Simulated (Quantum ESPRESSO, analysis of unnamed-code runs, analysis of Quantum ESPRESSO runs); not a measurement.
## Reproducing a measured local vibrational mode: As-H pair in CdTe (Quantum ESPRESSO)

How near does this set-up come to the measured local vibrational mode? Subject: As-H pair in CdTe. Set-up: PBE, GBRV 1.5 PBE, 32-site cell, PBE lattice, k: the single point 1/4 1/4 1/4. The model is a cell of 32 host atoms with As put on another atom's site and H put in between. The frequencies come from force constants among the defect atom and its neighbours, with the masses of the isotopes named. A local or semilocal functional is the cheapest first rung.

**The experiment.** As-H stretch, 1H: 2022 cm⁻¹, by infrared absorption (quoted in “Hydrogen in Compound Semiconductors”, 1993, E.E. Haller, quoting earlier work (1993)). The calculation is set beside it at the end.

Main program and level: Quantum ESPRESSO 7.5; Quantum ESPRESSO plane-wave DFT, PBE, GBRV 1.5 PBE potentials; relaxation of all atoms of a defect supercell.

### 1. Starting point

The cell holds 33 atoms: 16 Cd, 15 Te, 1 As and 1 H. Its edges and angles: a = 11.483 Å, b = 11.483 Å, c = 11.483 Å, α = 109.5°, β = 109.5°, γ = 109.5°. It derives from CdTe (space group F-43m). Nearest the centre at fractional (0.443, 0.693, 0.443): H33 at 0.64 Å, As28 at 0.92 Å, Cd7 at 2.65 Å, Cd12 at 3.13 Å, Cd9 at 3.14 Å, Cd16 at 3.16 Å, Te23 at 4.16 Å, Te19 at 4.18 Å.

The host's primitive cell comes from a first run (Quantum ESPRESSO plane-wave DFT, PBE, GBRV 1.5 PBE potentials; relaxation of cell and atoms of a defect-free cell): vectors of 4.688, 4.688 and 4.688 Å. That is 36.43 Å³ an atom, 7.1 % over the diffraction cell's volume. The supercell is built on it.

### 2. Relaxation, charge 0

Every later number rests on the structure around the defect, so the atoms are relaxed at the host's lattice first.

The input, pw.in:

```
&CONTROL
  calculation = 'relax'
  prefix = 'pwscf'
  outdir = './tmp'
  pseudo_dir = './pseudo'
  tprnfor = .true.
  disk_io = 'low'
  nstep = 70
  forc_conv_thr = 0.00039
  etot_conv_thr = 0.0001
/
&SYSTEM
  ibrav = 0
  nat = 33
  ntyp = 4
  ecutwfc = 45
  ecutrho = 360
  nbnd = 148
  occupations = 'smearing'
  smearing = 'fd'
  degauss = 0.00073499
  nosym = .true.
/
&ELECTRONS
  conv_thr = 3d-08
  electron_maxstep = 100
  mixing_beta = 0.5
/
&IONS
  ion_dynamics = 'bfgs'
/
ATOMIC_SPECIES
Cd   112.4140 cd_pbe_v1.uspp.F.UPF
Te   127.6000 te_pbe_v1.uspp.F.UPF
As    74.9216 as_pbe_v1.uspp.F.UPF
H      1.0080 h_pbe_v1.4.uspp.F.UPF
CELL_PARAMETERS angstrom
  -6.6299165162    6.6299165162   -6.6299165162
   6.6299165162    6.6299165162    6.6299165162
   6.6299165162   -6.6299165162   -6.6299165162
ATOMIC_POSITIONS crystal
Cd    -0.0008260381    0.0004957185    0.0012479841
Cd    -0.0010202100    0.2482475683    0.7500594403
Cd     0.0001069909    0.5018791088    0.5009133766
Cd    -0.0008628540    0.7479575973    0.2485518691
Cd     0.2496615099    0.0015183645    0.7497410735
Cd     0.2520491498    0.2506012844    0.5006100902
Cd     0.2119373912    0.4618733831    0.2129457998
Cd     0.2513564975    0.7509484215   -0.0005514452
Cd     0.5012308243   -0.0007510532    0.4995568977
Cd     0.5005275108    0.2484915562    0.2499099072
Cd     0.5004504878    0.5002041461    0.0019204634
Cd     0.5002146518    0.7500703206    0.7483625311
Cd     0.7495249187    0.0007799019    0.2515025759
Cd     0.7495428785    0.2503626159   -0.0016387935
Cd     0.7481179168    0.4982151207    0.7489749483
Cd     0.7509575449    0.7488343960    0.5000668703
Te    -0.0006271846    0.0003151627    0.7514515322
Te    -0.0015635217    0.2485114181    0.4999621891
Te    -0.0006449285    0.4983924266    0.2503840921
Te     0.0020042506    0.7513814105    0.0006516219
Te     0.2488380963   -0.0021298757    0.4988754291
Te     0.2483341319    0.2487058573    0.2480162368
Te     0.2515617094    0.5019971445    0.0014902679
Te     0.2489852029    0.7497329757    0.7480576524
Te     0.4997866506    0.0016853947    0.2508758147
Te     0.5008564100    0.2500023323    0.0018300014
Te     0.5002947057    0.5004793374    0.7485617002
As     0.5238842002    0.7729502822    0.5230253731
Te     0.7480753573   -0.0014786969   -0.0017061408
Te     0.7480995896    0.2498521017    0.7495484657
Te     0.7497503378    0.4982006758    0.4986103103
Te     0.7511763741    0.7508737535    0.2492556880
H      0.3874927721    0.6360752203    0.3875493008
K_POINTS crystal
1
0.25 0.25 0.25 1.0
```

Started as:

```console
$ OMP_NUM_THREADS=1 mpirun -n 8 pw.x -in pw.in > pw.out
```

What it wrote:

```text
This program is part of the open-source Quantum ESPRESSO suite
     for quantum simulation of materials; please cite
         "P. Giannozzi et al., J. Phys.:Condens. Matter 21 395502 (2009);
         "P. Giannozzi et al., J. Phys.:Condens. Matter 29 465901 (2017);
         "P. Giannozzi et al., J. Chem. Phys. 152 154105 (2020);
          URL
     in publications or presentations arising from this work. More details at

     Subspace diagonalization in iterative solution of the eigenvalue problem:
     a serial algorithm will be used

     --------------------
     sticks:   dense  smooth     PW     G-vecs:    dense   smooth      PW
     Min        1589     795    210               113360    40133    5513
     Max        1590     796    211               113361    40135    5516
     Sum       12713    6363   1685               906883   321073   44115

     Using Slab Decomposition

     bravais-lattice index     =            0
     lattice parameter (alat)  =      21.7004  a.u.
     unit-cell volume          =    7866.4860 (a.u.)^3
     number of atoms/cell      =           33
     number of atomic types    =            4
     number of electrons       =       288.00
     number of Kohn-Sham states=          148
     kinetic-energy cutoff     =      45.0000  Ry
     charge density cutoff     =     360.0000  Ry
     scf convergence threshold =      3.0E-08
     mixing beta               =       0.5000
     number of iterations used =            8  plain     mixing
     energy convergence thresh.=      1.0E-04
     force convergence thresh. =      3.9E-04
     Exchange-correlation=  SLA  PW   PBX  PBC
                           (   1   4   3   4   0   0   0)
     nstep                     =           70

     celldm(1)=  21.700391  celldm(2)=   0.000000  celldm(3)=   0.000000
     celldm(4)=   0.000000  celldm(5)=   0.000000  celldm(6)=   0.000000

     crystal axes: (cart. coord. in units of alat)
               a(1) = (  -0.577350   0.577350  -0.577350 )
               a(2) = (   0.577350   0.577350   0.577350 )
               a(3) = (   0.577350  -0.577350  -0.577350 )

     reciprocal axes: (cart. coord. in units 2 pi/alat)
               b(1) = (  0.000000  0.866025 -0.866025 )
               b(2) = (  0.866025  0.866025 -0.000000 )
               b(3) = (  0.866025  0.000000 -0.866025 )

     PseudoPot. # 1 for Cd read from file:
     cd_pbe_v1.uspp.F.UPF
     Pseudo is Ultrasoft + core correction, Zval = 12.0
     Generated by new atomic code, or converted to UPF format
     Using radial grid of  889 points,  6 beta functions with:
                l(1) =   0
                l(2) =   0
                l(3) =   1
                l(4) =   1
                l(5) =   2
                l(6) =   2
     Q(r) pseudized with  6 coefficients,  rinner =    1.000   1.000   1.000
                                                       1.000   1.000

     PseudoPot. # 2 for Te read from file:
     te_pbe_v1.uspp.F.UPF
     Pseudo is Ultrasoft + core correction, Zval =  6.0
     Generated by new atomic code, or converted to UPF format
     Using radial grid of  891 points,  5 beta functions with:
                l(1) =   0
                l(2) =   0
                l(3) =   1
                l(4) =   1
                l(5) =   2
     Q(r) pseudized with  6 coefficients,  rinner =    1.800   1.800   1.800
                                                       1.800   1.800

     PseudoPot. # 3 for As read from file:
     as_pbe_v1.uspp.F.UPF
     Pseudo is Ultrasoft + core correction, Zval =  5.0
     Generated by new atomic code, or converted to UPF format
     Using radial grid of  875 points,  6 beta functions with:
                l(1) =   0
                l(2) =   0
                l(3) =   1
                l(4) =   1
                l(5) =   2
                l(6) =   2
     Q(r) pseudized with  8 coefficients,  rinner =    1.300   1.300   1.300
                                                       1.300   1.300

     PseudoPot. # 4 for H  read from file:
     h_pbe_v1.4.uspp.F.UPF
     Pseudo is Ultrasoft, Zval =  1.0
     Generated by new atomic code, or converted to UPF format
     Using radial grid of  615 points,  2 beta functions with:
                l(1) =   0
                l(2) =   0
     Q(r) pseudized with  8 coefficients,  rinner =    0.700

     atomic species   valence    mass     pseudopotential
     Cd               12.00   112.41400     Cd( 1.00)
     Te                6.00   127.60000     Te( 1.00)
     As                5.00    74.92160     As( 1.00)
     H                 1.00     1.00800     H ( 1.00)

     No symmetry found

   Cartesian axes

     site n.     atom                  positions (alat units)
         1        Cd     tau(   1) = (   0.0014836  -0.0009112   0.0000426  )
         2        Cd     tau(   2) = (   0.5769618  -0.2903102  -0.2891322  )
         3        Cd     tau(   3) = (   0.5789007   0.0006193   0.0004958  )
         4        Cd     tau(   4) = (   0.5758332   0.2878339   0.2888302  )
         5        Cd     tau(   5) = (   0.2895977  -0.2878444  -0.5761287  )
         6        Cd     tau(   6) = (   0.2881914   0.0011780  -0.2898633  )
         7        Cd     tau(   7) = (   0.2672449   0.2660805   0.0213563  )
         8        Cd     tau(   8) = (   0.2881212   0.5789994   0.2887579  )
         9        Cd     tau(   9) = (  -0.0014001   0.0005328  -0.5782387  )
        10        Cd     tau(  10) = (  -0.0012275   0.2881608  -0.2897986  )
        11        Cd     tau(  11) = (   0.0009666   0.5766194  -0.0012510  )
        12        Cd     tau(  12) = (   0.5763215   0.2897851  -0.2878131  )
        13        Cd     tau(  13) = (  -0.2870831   0.2879836  -0.5774932  )
        14        Cd     tau(  14) = (  -0.2891480   0.5782419  -0.2872557  )
        15        Cd     tau(  15) = (   0.2881394   0.2871498  -0.5767023  )
        16        Cd     tau(  16) = (   0.2874879   0.5771915  -0.2899395  )
        17        Te     tau(  17) = (   0.4343948  -0.4340309  -0.4333067  )
        18        Te     tau(  18) = (   0.4330341  -0.1460779  -0.1442725  )
        19        Te     tau(  19) = (   0.4326787   0.1428153   0.1435600  )
        20        Te     tau(  20) = (   0.4330293   0.4345912   0.4322769  )
        21        Te     tau(  21) = (   0.1431294  -0.1455888  -0.4329223  )
        22        Te     tau(  22) = (   0.1434069   0.1437739  -0.1429776  )
        23        Te     tau(  23) = (   0.1454494   0.4342070   0.1437286  )
        24        Te     tau(  24) = (   0.7209981   0.1447189  -0.1427844  )
[...]
atom    6 type  1   force =     0.00012719    0.00005943   -0.00004500
     atom    7 type  1   force =     0.00017289    0.00006278   -0.00041872
     atom    8 type  1   force =     0.00013027    0.00003064   -0.00011953
     atom    9 type  1   force =     0.00003435    0.00006794    0.00004543
     atom   10 type  1   force =     0.00014554    0.00008622   -0.00007903
     atom   11 type  1   force =    -0.00004237    0.00007162   -0.00003023
     atom   12 type  1   force =    -0.00006332   -0.00000751    0.00006701
     atom   13 type  1   force =    -0.00011955   -0.00026515    0.00014059
     atom   14 type  1   force =    -0.00014404    0.00002485   -0.00011508
     atom   15 type  1   force =    -0.00002435   -0.00001161    0.00021621
     atom   16 type  1   force =    -0.00000144    0.00006788   -0.00000706
[...]
Total force =     0.001051     Total SCF correction =     0.000029
     Energy error            =      2.7E-06 Ry
     Gradient error          =      4.2E-04 Ry/Bohr

     number of scf cycles    =  26
     number of bfgs steps    =  25

     energy             old  =   -2275.4526618052 Ry
     energy             new  =   -2275.4526644610 Ry

     CASE: energy            _new < energy            _old

     new trust radius        =       0.0023065180 bohr
     new conv_thr            =       0.0000000003 Ry

ATOMIC_POSITIONS (crystal)
Cd              -0.0020639763       -0.0025148104       -0.0019257218
Cd              -0.0020819248        0.2479733890        0.7477627410
Cd               0.0006271956        0.5000105442        0.5047974293
Cd               0.0007608999        0.7546288974        0.2500942648
Cd               0.2474701230       -0.0029775235        0.7470128388
Cd               0.2502524275        0.2505065870        0.5047842791
Cd               0.2032180980        0.4532346889        0.2032470224
Cd               0.2502184426        0.7547807955        0.0004612078
Cd               0.5015310795       -0.0096513306        0.5015026949
Cd               0.5046941311        0.2504810219        0.2500848644
Cd               0.5048156595        0.5003024390        0.0008135414
Cd               0.5017456888        0.7515582964        0.7407855125
Cd               0.7471079707       -0.0029351431        0.2477537216
Cd               0.7474518032        0.2478495207       -0.0020718262
Cd               0.7469051325        0.4973356750        0.7468966661
Cd               0.7410249148        0.7515510648        0.5016463602
[...]
NEW-OLD atomic charge density approx. for the potential

     negative rho (up, down):  3.540E-01 0.000E+00

     Self-consistent Calculation

     iteration #  1     ecut=    45.00 Ry     beta= 0.50
     Davidson diagonalization with overlap
     ethr =  1.00E-06,  avg # of iterations =  2.0

     Threshold (ethr) on eigenvalues was too large:
     Diagonalizing with lowered threshold

     Davidson diagonalization with overlap
     ethr =  4.27E-09,  avg # of iterations =  6.0

     negative rho (up, down):  3.540E-01 0.000E+00

     total energy              =   -2275.45266605 Ry
     estimated scf accuracy    <       0.00000084 Ry

     iteration #  2     ecut=    45.00 Ry     beta= 0.50
     Davidson diagonalization with overlap
     ethr =  2.90E-10,  avg # of iterations =  5.0

     negative rho (up, down):  3.540E-01 0.000E+00

     total energy              =   -2275.45266638 Ry
     estimated scf accuracy    <       0.00000016 Ry

     iteration #  3     ecut=    45.00 Ry     beta= 0.50
     Davidson diagonalization with overlap
     ethr =  5.60E-11,  avg # of iterations =  4.0

     negative rho (up, down):  3.540E-01 0.000E+00

     total energy              =   -2275.45266643 Ry
     estimated scf accuracy    <       0.00000004 Ry

     iteration #  4     ecut=    45.00 Ry     beta= 0.50
     Davidson diagonalization with overlap
     ethr =  1.30E-11,  avg # of iterations =  4.0

     negative rho (up, down):  3.540E-01 0.000E+00

     total energy              =   -2275.45266644 Ry
     estimated scf accuracy    <          6.8E-09 Ry

     iteration #  5     ecut=    45.00 Ry     beta= 0.50
     Davidson diagonalization with overlap
     ethr =  2.35E-12,  avg # of iterations =  3.0

     negative rho (up, down):  3.540E-01 0.000E+00

     total energy              =   -2275.45266644 Ry
     estimated scf accuracy    <          8.4E-10 Ry

     iteration #  6     ecut=    45.00 Ry     beta= 0.50
     Davidson diagonalization with overlap
     ethr =  2.92E-13,  avg # of iterations =  6.0

     negative rho (up, down):  3.540E-01 0.000E+00

     End of self-consistent calculation

          k = 0.4330 0.4330-0.4330 ( 40140 PWs)   bands (ev):

[...]
-3.3755  -3.3693  -3.3691  -3.3570  -3.2280  -3.2278  -3.1715  -3.1594
    -3.1592  -3.1330  -3.1258  -3.1256  -3.1124  -3.1123  -3.1115  -3.0743
    -0.0318   0.4488   0.5238   0.5242   0.5266   0.5398   0.5400   0.5518
     0.5520   0.5796   0.6627   0.6636   1.4267   1.7385   1.8013   1.8017
     1.9567   2.3938   2.3940   2.4502   2.4859   2.4898   2.4899   2.4923
     2.5046   2.5051   2.6259   2.6259   2.8629   3.0666   3.0668   3.1107
     3.1198   3.1200   3.1210   3.1443   3.1448   3.1522   3.3032   3.3035
     3.7912   3.9318   3.9320   3.9700   3.9704   3.9706   4.0973   4.0976
     6.0402   6.1641   6.2228   6.2233

     the Fermi energy is     4.7239 ev

!    total energy              =   -2275.45266644 Ry
     estimated scf accuracy    <          1.7E-10 Ry
     smearing contrib. (-TS)   =       0.00000000 Ry
     internal energy E=F+TS    =   -2275.45266644 Ry

     The total energy is F=E-TS. E is the sum of the following terms:
     one-electron contribution =    -791.38950602 Ry
     hartree contribution      =     589.92944492 Ry
     xc contribution           =    -878.69896796 Ry
     ewald contribution        =   -1195.29363738 Ry

     convergence has been achieved in   6 iterations

     negative rho (up, down):  3.540E-01 0.000E+00

     Forces acting on atoms (cartesian axes, Ry/au):

[...]
atom   26 type  2   force =    -0.00000165   -0.00004596    0.00007812
     atom   27 type  2   force =    -0.00004857   -0.00004514   -0.00004609
     atom   28 type  3   force =     0.00030721    0.00021745   -0.00023586
     atom   29 type  2   force =    -0.00004230    0.00012907    0.00006320
     atom   30 type  2   force =    -0.00014430   -0.00002846   -0.00010989
     atom   31 type  2   force =     0.00002033   -0.00011812   -0.00004121
     atom   32 type  2   force =     0.00005560   -0.00003040    0.00007990
     atom   33 type  4   force =    -0.00018427   -0.00032351    0.00030222

     Total force =     0.001092     Total SCF correction =     0.000056
     Energy error            =      2.0E-06 Ry
     Gradient error          =      3.5E-04 Ry/Bohr

     bfgs converged in  27 scf cycles and  26 bfgs steps
     (criteria: energy <  1.0E-04 Ry, force <  3.9E-04 Ry/Bohr)

     End of BFGS Geometry Optimization

     Final energy             =   -2275.4526664408 Ry

     File ./tmp/pwscf.bfgs deleted, as requested
Begin final coordinates

ATOMIC_POSITIONS (crystal)
[...]
Te               0.4980447507        0.2476804038       -0.0023164766
Te               0.4998501408        0.5024010459        0.7501933899
As               0.5327534623        0.7823201974        0.5325155793
Te               0.7499044420       -0.0001324957        0.0005541395
Te               0.7497452920        0.2502591306        0.7498740128
Te               0.7501417722        0.5023115601        0.4997707022
Te               0.7503559200        0.7498643266        0.2525199655
H                0.3975303656        0.6466665138        0.3969358955
End final coordinates

=------------------------------------------------------------------------------=
   JOB DONE.
=------------------------------------------------------------------------------=
```

Run time: 23 min. Hardware: 8 MPI ranks of Arm Neoverse V2, shared host; peak memory 4.3 GiB.

The steps of the relaxation (22 of 27):

```csv
step,energy less that of the first step (eV)
0,0.0000
1,-0.0449
2,-0.0868
4,-0.1868
5,-0.2084
6,-0.2118
7,-0.2161
9,-0.2273
10,-0.2283
11,-0.2288
12,-0.2294
14,-0.2302
15,-0.2305
16,-0.2308
17,-0.2311
19,-0.2317
20,-0.2319
21,-0.2320
22,-0.2320
24,-0.2322
25,-0.2322
26,-0.2323
```

The atoms that moved most (Å):

| atom | dx | dy | dz | length |
| --- | --- | --- | --- | --- |
| Cd16 | 0.094 | -0.058 | 0.073 | 0.133 |
| H33 | 0.066 | 0.075 | -0.059 | 0.115 |
| Cd9 | -0.048 | -0.070 | -0.074 | 0.113 |
| As28 | 0.066 | 0.058 | -0.060 | 0.106 |
| Cd7 | -0.064 | -0.051 | 0.065 | 0.104 |
| Cd12 | -0.051 | 0.070 | 0.050 | 0.100 |
| Te22 | -0.025 | -0.030 | -0.064 | 0.075 |
| Te23 | -0.047 | 0.034 | 0.042 | 0.072 |

The relaxed structure:

```xyz
33
Lattice="-6.6299 6.6299 -6.6299 6.6299 6.6299 6.6299 6.6299 -6.6299 -6.6299" Properties=species:S:1:pos:R:3 pbc="T T T"
Cd   -0.0158   -0.0176    0.0098
Cd    6.6155   -3.3274   -3.2998
Cd    6.6576   -0.0276   -0.0359
Cd    6.6562    3.3501    3.3400
Cd    3.2922   -3.3317   -6.6131
Cd    3.3484   -0.0267   -3.3450
Cd    3.0051    3.0047    0.3101
Cd    3.3483    6.6600    3.3421
Cd   -0.0642   -0.0638   -6.7140
Cd   -0.0274    3.3487   -3.3435
Cd   -0.0245    6.6585   -0.0353
Cd    6.5676    3.3980   -3.2551
Cd   -3.3301    3.2912   -6.6153
Cd   -3.3261    6.6125   -3.2986
Cd    3.2972    3.2974   -6.6065
Cd    3.3957    6.5698   -3.2561
Te    4.9696   -4.9702   -4.9767
Te    4.9601   -1.6765   -1.6474
Te    5.0198    1.6203    1.6927
Te    4.9581    4.9597    4.9904
Te    1.6398   -1.6395   -4.9880
Te    1.6214    1.6210   -1.7062
Te    1.6228    5.0205    1.6929
Te    8.2695    1.6728   -1.6756
Te   -1.6393    1.6403   -4.9872
Te   -1.6753    4.9595   -1.6445
Te    4.9906    1.6711   -4.9568
As    5.1851    5.1883   -1.8759
Te   -4.9690    4.9673   -4.9764
Te    1.6601    1.6583   -8.2832
Te    1.6703    4.9902   -4.9565
Te    1.6709    8.2721   -1.6774
H     4.2834    4.2913   -0.9799
```

The atoms nearest to the centre after the run:

```csv
atom,distance (Å)
H33,0.528
As28,1.028
Cd7,2.753
Cd9,3.034
Cd12,3.038
Cd16,3.041
Te23,4.224
Te19,4.226
Te22,4.226
```

Neighbours of the added atoms: H33: As28 1.56, Cd7 2.23, Cd16 3.34 Å.

[end of part 1 of 2]

[Logs are printed without paths, hosts, clocks, repeated set-up lines and the standing remarks that a program may print on its own settings, such as how far it seeks lower states.]

[Hosts, paths, dates, database ids (printed as entryN), source tags and the programs' standing remarks are cut or masked in the printed files.]

[For some hosts the program warned that the k-mesh of the response run may be too coarse for force constants and the static dielectric constant; such warnings are not shown here.]
